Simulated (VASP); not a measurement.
# AlN: G0W0 on PBE, by volume over the given one and cell

AlN, F-43m (no. 216), 2 atoms in the cell. PBE, GW; PAW potentials Al_GW, N_GW (PBE set).

| Volume over the given one | Cell | Quasiparticle gap on the mesh (eV) | Gap of the starting point on the mesh (eV) | Quasiparticle gap at the zone centre (eV) | Starting gap at the zone centre (eV) | Correction of the gap between the band edges on the mesh (eV) | Time (s) |
|---|---|---|---|---|---|---|---|
| 0.94 | scale = 0.94 | 4.78 | 3.32 | 6.46 | 4.74 | 1.46 | 11 |
| 0.97 | scale = 0.97 | 4.73 | 3.31 | 6.13 | 4.45 | 1.42 | 12 |
| 1 | as given | 4.68 | 3.29 | 5.81 | 4.18 | 1.39 | 12 |
| 1.03 | scale = 1.03 | 4.62 | 3.27 | 5.51 | 3.92 | 1.35 | 13 |

Limits: the gaps are those between levels on the mesh, so a band edge that lies off it isn't seen.

## Input of the first row

INCAR.step1:
```
SYSTEM = AlN
PREC     = Accurate       ! precision mode
ENCUT    = 500            ! plane-wave cutoff, eV
ISMEAR   = 0              ! smearing method
SIGMA    = 0.05           ! smearing width, eV
LASPH    = .True.         ! aspherical terms in the spheres
LREAL    = .False.        ! projectors in reciprocal space
GGA      = PE             ! functional
ALGO     = Normal         ! electronic algorithm
EDIFF    = 1E-8           ! SCF threshold, eV
NELM     = 150            ! most SCF steps
LWAVE    = .True.         ! write WAVECAR
LCHARG   = .False.        ! write CHGCAR
KPAR     = 4             
```

INCAR.step2, as INCAR.step1 but for:
```
- ALGO = Normal
- NELM = 150
+ ALGO = Exact
+ NELM = 1
+ ISTART = 1
+ NBANDS = 128
+ LOPTICS = .True.
```

INCAR.step3, as INCAR.step2 but for:
```
- ALGO = Exact
- NELM = 1
- EDIFF = 1E-8
- LWAVE = .True.
- LOPTICS = .True.
+ ALGO = EVGW0
+ NBANDSGW = 8
+ ENCUTGW = 200
+ NOMEGA = 96
+ PRECFOCK = Fast
+ LWAVE = .False.
+ NELMGW = 1
+ OMEGAMAX = 20
```

KPOINTS:
```
k-points
0
Gamma
  4 4 4
```

POSCAR:
```
AlN
1.0
    0.0000000000      2.1394097525      2.1394097525
    2.1394097525      0.0000000000      2.1394097525
    2.1394097525      2.1394097525      0.0000000000
Al N
1 1
Direct
    0.0000000000      0.0000000000      0.0000000000
    0.2500000000      0.2500000000      0.2500000000
```

Commands (each step's output is kept before the next begins):
```
cat potpaw_PBE.64/Al_GW/POTCAR potpaw_PBE.64/N_GW/POTCAR > POTCAR
cp INCAR.step1 INCAR
mpirun -np 4 vasp_std > vasp.out
cp INCAR.step2 INCAR
mpirun -np 4 vasp_std > vasp.out
cp INCAR.step3 INCAR
mpirun -np 4 vasp_std > vasp.out
```

VASP 6.6.1 took 11 s on 4 cores (Intel Xeon 6975P-C (Granite Rapids)), a shared host.
